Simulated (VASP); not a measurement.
# Settings for MgO: charges projected on sites

MgO, Fm-3m (no. 225), 2 atoms in the cell. R2SCAN, site projections; PAW potentials Mg, O (PBE set). VASP 6.6.1.

Wanted: projected electrons within 0.01 e.

Projected electrons: the deviation is the largest of any single atom's charge.

POSCAR:
```
MgO
1.0
    0.0000000000      2.0970013927      2.0970013927
    2.0970013927      0.0000000000      2.0970013927
    2.0970013927      2.0970013927      0.0000000000
Mg O
1 1
Direct
    0.0000000000      0.0000000000      0.0000000000
    0.5000000000      0.5000000000      0.5000000000
```

The series start from Cutoff ENCUT (eV): 500; k mesh: 9 × 9 × 9; PREC: Accurate. Each series keeps the choices made before it, and each single choice may use up half of a tolerance. Times cover all steps of a run.

## Cutoff ENCUT (eV)

| Cutoff ENCUT (eV) | Projected electrons, largest deviation (e) | Time (s) |
|---|---|---|
| 300 | 0.174 | 22 |
| 400 | 0.038 | 29 |
| 500 | 0.003 | 25 |
| 700 (reference) | 0.000 | 52 |

Chosen: 500, the loosest value from which every tighter one stays within half of the tolerance.

## k mesh

| k mesh | Projected electrons, largest deviation (e) | Time (s) |
|---|---|---|
| 4 × 4 × 4 | 0.003 | 17 |
| 6 × 6 × 6 | 0.001 | 20 |
| 9 × 9 × 9 | 0.000 | 25 |
| 11 × 11 × 11 (reference) | 0.000 | 44 |

Chosen: 4 × 4 × 4.

## PREC

| PREC | Projected electrons, largest deviation (e) | Time (s) |
|---|---|---|
| Accurate | 0.000 | 17 |
| Normal | 0.001 | 11 |
| Single | 0.001 | 13 |

Chosen: Normal, the fastest of those that stay within half of the tolerance.

## All choices together

| Input | Projected electrons, largest deviation (e) | Time (s) |
|---|---|---|
| program defaults, k points 0.5 per Å apart (naive) | 0.039 | 4.9 |
| chosen settings | 0.004 | 11 |
| reference settings throughout | 0.000 | 66 |

The tolerance is met.

## The input

INCAR.step1:
```
PREC = Normal
ENCUT = 500
EDIFF = 1E-6
ISMEAR = 0
SIGMA = 0.02
LASPH = True
LREAL = False
ALGO = Normal
NELM = 120
LWAVE = True
LCHARG = False
NBANDS = 11
KPAR = 2
METAGGA = R2SCAN
LMIXTAU = True
```

INCAR.step2, as INCAR.step1 but for:
```
- ALGO = Normal
- NELM = 120
- LWAVE = True
+ ALGO = None
+ NELM = 1
+ ISTART = 1
+ LWAVE = False
+ LORBIT = 11
```

INCAR.step3, as INCAR.step2 but for:
```
- LORBIT = 11
+ LORBIT = 1
+ RWIGS = 1.410 0.660
```

KPOINTS:
```
Automatic mesh
0
Gamma
  4 4 4
  0 0 0
```

Commands (each step's output is kept before the next begins):
```
cat potpaw_PBE.64/Mg/POTCAR potpaw_PBE.64/O/POTCAR > POTCAR
cp INCAR.step1 INCAR
mpirun -np 2 vasp_std > vasp.out
cp INCAR.step2 INCAR
mpirun -np 2 vasp_std > vasp.out
cp INCAR.step3 INCAR
mpirun -np 2 vasp_std > vasp.out
```

Limits: no moments are computed without spin; projected charges hang on the spheres or projectors and don't add up to the electrons in the cell.

The chosen input took VASP 6.6.1 11 s on 2 cores (Intel Xeon Platinum 8375C @ 2.90GHz (Ice Lake)), a shared host.
